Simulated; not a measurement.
An input:

```yaml
crystal:
  lattice:
    - [0.0, 1.7033324621, 1.7033324621]
    - [1.7033324621, 0.0, 1.7033324621]
    - [1.7033324621, 1.7033324621, 0.0]
  atoms:
    - { symbol: Fe, position: [0.0, 0.0, 0.0] }
hamiltonian:
  xc: pbesol
  pseudopotentials:
    kind: paw
    paw:
      Fe: "pseudopotentials/Fe.paw"
basis:
  ecutwfc: 420
  fft_grid_basis: typed
kpoints:
  mp_grid: { grid: [26, 26, 26], shift: [0, 0, 0] }
magnetization:
  spin_polarized: false
scf:
  occupations: { method: fermi_dirac, width: 0.1 }
output:
  write_density: true
  write_potential: true
  elf: true
  volumetric_format: npy
```

Terminal output

```
Warning: the record states the generating functional pbe (its physics header spells it `PBE`), which answers neither for hamiltonian.xc's functional nor for the pbesol family's — results may be inconsistent (PPs are generated against a specific XC)
Engine: dft, x86_64-unknown-linux-gnu
Pseudopotentials: kind: paw
Pseudopotential: Fe, paw, valence charge 16, recommended cutoff 420 eV (normal) 
Functional definition: PBEsol
  exchange = pbesol_x
  correlation = pbesol_c
Crystal: 1 atoms, lattice volume = 9.884 Å³
Basis set: ecut = 420 eV, 181 PW (Γ)
Bands: 12, of which v1, the nominal top of the filled ones, is band 8 counted from 1 (7 counted from 0)
Symmetry: 48 space group operations
Space group: Fm-3m (ITA 225), of the structure as read, at distance tolerance 2.1e-5 Å
k-points: 511 of 17576
Non-local potential: Fe, projectors of the file, l = 0: 3, l = 1: 2, l = 2: 3, l = 3: 1
PAW form: soft (Blöchl's): semilocal exchange-correlation on the pseudo side does not see the compensation charge
PAW frozen core: Fe, regenerated for the run's functional, and the local potential with it (the file was generated under x = pbe(κ = 0.804, μ = 0.2195149727645171), c = pbe(β = 0.06672455060314922))
PAW one-centre angular grid: Fe, 590 points (default); XC on 64 Gauss nodes
Initial density: superposition of atomic densities (neutral atoms: chi_scale 0, normalization atom), corrected by the library's trained network
Initial wavefunctions: pseudopotential atomic-orbital guess
Functional: x = pbesol(κ = 0.804, μ = 0.12345679012345678), c = pbesol(β = 0.046)
SCF iter   1: F=—  HF=-4448.826037 eV  |F-HF|=—  |Δ(HF+E_count)|=         —  Δρ=2.47e-2  dr2=3.49e-2  ethr=1.77e-3  ⟨swp⟩=4.9  Hψ=32381  notcnv=0
SCF iter   2: F=—  HF=-4448.817703 eV  |F-HF|=—  |Δ(HF+E_count)|=   8.33e-3  Δρ=2.66e-3  dr2=2.96e-4  ethr=2.18e-4  ⟨swp⟩=2.0  Hψ=11795  notcnv=0
SCF iter   3: F=—  HF=-4448.817824 eV  |F-HF|=—  |Δ(HF+E_count)|=   1.20e-4  Δρ=8.78e-4  dr2=2.64e-5  ethr=1.85e-6  ⟨swp⟩=2.3  Hψ=9724  notcnv=0
SCF iter   4: F=—  HF=-4448.817866 eV  |F-HF|=—  |Δ(HF+E_count)|=   4.20e-5  Δρ=5.27e-5  dr2=6.84e-8  ethr=1.65e-7  ⟨swp⟩=2.0  Hψ=10268  notcnv=0
iter 5 did not close the SCF: its close was put off for the readings that it lacked (scf_convergence_deferred on its scf_iter line)
SCF iter   5: F=-4448.817866 eV  HF=-4448.817866 eV  |F-HF|=4.57e-10  |Δ(HF+E_count)|=   5.94e-8  Δρ=2.16e-5  dr2=2.26e-8  ethr=4.28e-10  ⟨swp⟩=2.0  Hψ=10649  notcnv=0
SCF iter   6: F=-4448.817866 eV  HF=-4448.817866 eV  |F-HF|=3.73e-11  |Δ(HF+E_count)|=  4.65e-10  Δρ=5.06e-6  dr2=1.10e-9  ethr=1.41e-10  ⟨swp⟩=1.3  Hψ=15409  notcnv=0
SCF 1 converged in 6 iterations: F = -4448.817866 eV  dr2 = 1.10e-9
SCF converged after 6 iterations
Free energy (F): -4448.817866 eV
Harris-Foulkes:  -4448.817866 eV  (|F-HF|=3.73e-11)
Internal energy: -4448.764690 eV  (E = F + TS)
E sigma→0 (E₀):  -4448.791278 eV
Entropy (-TS):   -0.053176 eV (-53.176 meV/atom)
Fermi energy:    21.654276 eV
--- Per-component energies (eV) ---
  E_band       = -166.011188
  E_kinetic    = 356.526701
  E_local      = -1886.560999  (includes V_loc(G=0)·N_el)
  E_nonlocal   = 214.392159
  E_hartree    = 798.630812
  E_xc         = -119.230706
  E_vxc        = -154.252134  (∫ρ·V_xc dr)
  E_paw        = -1332.092266  (= ΣΔE_a)
  E_vpaw       = -293.377864  (= ΣTr[D̂ρ^β])
  E_aug_tail   = 0.001184  (compensation charges beyond the density's cutoff)
  E_ewald      = -2480.610776
  E_core_change = 0.179202  (= ΣΔE_core)
  E_smearing   = -0.053176  (= −TS)
  E_closure    = 0.000000  (closes the sum)
  Σ components = -4448.817866   (vs F -4448.817866, Δ=0.00e0)
--- Band table (eV; the first three rows and the last of 511) ---
  k-point 0: bands = ["-65.2893", "-31.0736", "-31.0736", "-31.0736", "12.4571", "19.9139", "19.9139", "19.9139", "21.5846", "21.5846", "44.4173", "50.2762"]
  k-point 1: bands = ["-65.2873", "-31.0838", "-31.0749", "-31.0749", "12.5228", "19.8878", "19.9339", "19.9339", "21.5743", "21.5743", "44.3911", "49.4785"]
  k-point 2: bands = ["-65.2814", "-31.1139", "-31.0788", "-31.0788", "12.7179", "19.8130", "19.9903", "19.9903", "21.5473", "21.5473", "44.2432", "47.9861"]
  k-point 510: bands = ["-65.1070", "-31.5426", "-31.4948", "-31.3269", "17.5896", "18.6326", "19.1511", "21.4352", "23.0227", "30.7733", "31.9976", "33.6825"]
```

The run behind this needed 3.8 s on 2 threads (processor not recorded). The program was a development build.
